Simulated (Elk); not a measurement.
## A metal with nuclear charge 21.27 (Sc–Ti)

The nuclei carry fractional charges, and the cell as many electrons: an alchemical model of alloying.

Elk 11.2.3 (with local patches), all-electron APW+lo, LDA, scalar-relativistic bands, R·Kmax = 7.5, lmax = 8, energies extrapolated to zero smearing, Fermi–Dirac smearing of 0.054 eV, spheres of 2.60 bohr, meshes bcc 15×15×15, fcc 15×15×15, hcp 14×14×8; all structures at 22.75 Å³/atom, hcp at c/a = 1.62. For eight real non-magnetic metals such differences agreed with a second LAPW code within 2 meV/atom on the same meshes, but the meshes themselves leave up to 10 meV/atom. N(EF) comes from the interpolated density of states. The volume was set, not relaxed.

Which structure is lowest at this volume?

hcp, 42 meV/atom below fcc:

```
structure  E − E(bcc, no spin) (meV/atom)  N(EF), interpolated DOS (states/eV/atom)
      bcc                             0.0                                      2.77
      fcc                          -104.0                                      1.82
      hcp                          -146.3                                      1.85
```

Time and hardware: 3 timed runs behind this needed 16 to 43 s of wall time each, on one thread of Arm Neoverse N1. Launch command: `OMP_NUM_THREADS=1 elk`. The hosts were shared with other jobs.
